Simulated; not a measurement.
Input

```yaml
crystal:
  lattice:
    - [0.0, 1.9543784818, 1.9543784818]
    - [1.9543784818, 0.0, 1.9543784818]
    - [1.9543784818, 1.9543784818, 0.0]
  atoms:
    - { symbol: Zn, position: [0.0, 0.0, 0.0] }
hamiltonian:
  xc: r2scan
  pseudopotentials:
    kind: paw
    paw:
      Zn: "pseudopotentials/Zn.paw"
basis:
  ecutwfc: 500
  fft_grid_basis: typed
kpoints:
  mp_grid: { grid: [16, 16, 16], shift: [0, 0, 0] }
magnetization:
  spin_polarized: false
scf:
  occupations: { method: fermi_dirac, width: 0.1 }
  lower_state_search: "off"
output:
  stress: true
  write_density: true
  write_potential: true
  elf: true
  volumetric_format: npy
```

and its output:

```
Engine: dft, x86_64-unknown-linux-gnu
Pseudopotentials: kind: paw
Pseudopotential: Zn, paw, valence charge 12, recommended cutoff 500 eV (meta_gga) 
Functional definition: r2SCAN
  parameter k0 = 0.174
  parameter k1 = 0.065
  parameter a1 = 4.9479
  exchange = r2scan_x(k0 = k0, k1 = k1, a1 = a1)
  correlation = r2scan_c
Crystal: 1 atoms, lattice volume = 14.930 Å³
Basis set: ecut = 500 eV, 339 PW (Γ), exchange–correlation on 96×96×96 points (64 copies of the dense FFT grid, shifted against one another)
Bands: 10, of which v1, the nominal top of the filled ones, is band 6 counted from 1 (5 counted from 0)
Symmetry: 48 space group operations
Space group: Fm-3m (ITA 225), of the structure as read, at distance tolerance 2.5e-5 Å
k-points: 145 of 4096
Non-local potential: Zn, projectors of the file, l = 0: 2, l = 1: 2, l = 2: 3, l = 3: 1
PAW form: soft (Blöchl's): semilocal exchange-correlation on the pseudo side does not see the compensation charge
PAW frozen core: Zn, regenerated for the run's functional (the file was generated under x = pbe(κ = 0.804, μ = 0.2195149727645171), c = pbe(β = 0.06672455060314922))
PAW one-centre angular grid: Zn, 590 points (default); XC on 261 of its mesh's 2673 points in the sphere
Initial density: superposition of atomic densities (neutral atoms: chi_scale 0, normalization atom), corrected by the library's trained network
Initial wavefunctions: pseudopotential atomic-orbital guess
Functional: x = r2scan, c = r2scan; τ floored in thin density (d = 2e-4 eV/Å³)
SCF iter   1: F=-3325.598238 eV  HF=-3325.642821 eV  |F-HF|=4.46e-2  |Δ(HF+E_count)|=         —  Δρ=2.37e-2  dr2=4.17e-2  dr2_τ=9.49e-4  ethr=1.77e-3  ⟨swp⟩=5.1  Hψ=10093  notcnv=0
SCF iter   2: F=-3325.619814 eV  HF=-3325.637853 eV  |F-HF|=1.80e-2  |Δ(HF+E_count)|=   4.97e-3  Δρ=8.70e-3  dr2=7.09e-3  dr2_τ=2.22e-4  ethr=3.48e-4  ⟨swp⟩=2.2  Hψ=4076  notcnv=0
SCF iter   3: F=-3325.632495 eV  HF=-3325.632395 eV  |F-HF|=9.95e-5  |Δ(HF+E_count)|=   5.46e-3  Δρ=2.58e-3  dr2=3.70e-4  dr2_τ=2.24e-6  ethr=5.91e-5  ⟨swp⟩=2.0  Hψ=2858  notcnv=0
SCF iter   4: F=-3325.632523 eV  HF=-3325.632524 eV  |F-HF|=1.12e-6  |Δ(HF+E_count)|=   1.29e-4  Δρ=3.00e-4  dr2=5.56e-6  dr2_τ=8.97e-8  ethr=3.08e-6  ⟨swp⟩=1.6  Hψ=2432  notcnv=0
SCF iter   5: F=-3325.632528 eV  HF=-3325.632527 eV  |F-HF|=9.63e-7  |Δ(HF+E_count)|=   3.44e-6  Δρ=7.74e-5  dr2=5.51e-7  dr2_τ=3.44e-9  ethr=4.64e-8  ⟨swp⟩=2.0  Hψ=2322  notcnv=0
SCF iter   6: F=-3325.632529 eV  HF=-3325.632529 eV  |F-HF|=8.44e-9  |Δ(HF+E_count)|=   1.47e-6  Δρ=5.75e-6  dr2=3.80e-9  dr2_τ=9.58e-11  ethr=8.33e-10  ⟨swp⟩=10.8  Hψ=11235  notcnv=0
SCF 1 converged in 6 iterations: F = -3325.632529 eV  dr2 = 3.80e-9
  Residual-converged pass: ⟨swp⟩=1.0  Hψ=2033  notcnv=0  max |occ|·‖R‖ = 7.1e-9 eV (tolerance 1.0e-8 eV)  dr2=3.80e-9  dr2_τ=9.58e-11  dr2_onsite=1.21e-9  max |Δocc| = 6.4e-10
SCF converged after 6 iterations
Free energy (F): -3325.632529 eV
Harris-Foulkes:  -3325.632529 eV  (|F-HF|=8.44e-9)
Internal energy: -3325.621076 eV  (E = F + TS)
E sigma→0 (E₀):  -3325.626802 eV
Entropy (-TS):   -0.011453 eV (-11.453 meV/atom)
Fermi energy:    11.174104 eV
--- Per-component energies (eV) ---
  E_band       = 46.936956
  E_kinetic    = 130.351184
  E_local      = -1523.899662  (includes V_loc(G=0)·N_el)
  E_nonlocal   = 613.966936
  E_hartree    = 641.070836
  E_xc         = -124.396067
  E_vxc        = -54.549624  (∫ρ·V_xc dr)
  E_paw        = -1846.424322  (= ΣΔE_a)
  E_vpaw       = -404.268426  (= ΣTr[D̂ρ^β])
  E_aug_tail   = -0.000040  (compensation charges beyond the density's cutoff)
  E_vtau       = 3.195757  (kinetic-family band-sum trace: ∫τ·v_τ [+ j·A + Jᵃ·Aᵃ] dr)
  E_ewald      = -1216.107323
  E_core_change = -0.182619  (= ΣΔE_core)
  E_smearing   = -0.011453  (= −TS)
  E_closure    = 0.000000  (closes the sum)
  Σ components = -3325.632529   (vs F -3325.632529, Δ=0.00e0)
--- Stress (GPa, compression-positive) ---
       -3.373581       0.000000      -0.000000
        0.000000      -3.373581      -0.000000
       -0.000000       0.000000      -3.373581
  P = ⅓ Tr σ = -3.3736 GPa (-33.736 kbar)
--- Band table (eV; the first three rows and the last of 145) ---
  k-point 0: bands = ["0.1731", "3.1934", "3.1934", "3.1934", "3.5899", "3.5899", "30.5552", "30.6351", "30.6351", "30.6351"]
  k-point 1: bands = ["0.2981", "3.1824", "3.2075", "3.2075", "3.5857", "3.5857", "28.2345", "30.1761", "30.1761", "30.5405"]
  k-point 2: bands = ["0.6664", "3.1591", "3.2423", "3.2423", "3.5797", "3.5797", "25.0194", "29.4021", "29.4021", "30.4271"]
  k-point 144: bands = ["2.8183", "3.0723", "3.0723", "3.6117", "3.9645", "13.4545", "13.4545", "14.7517", "15.3690", "34.1786"]
```

Command:

```sh
dft run input.yaml --threads 1 --pin off --max-ram 3584MiB --backend cpu --events-out ev --progress --plain --runs-dir out
```

On 1 thread of Intel(R) Xeon(R) Platinum 8259CL CPU @ 2.50GHz (Skylake/Cascade Lake) (shared host) this took about 9.4 s of wall time and 9.3 s of CPU time.
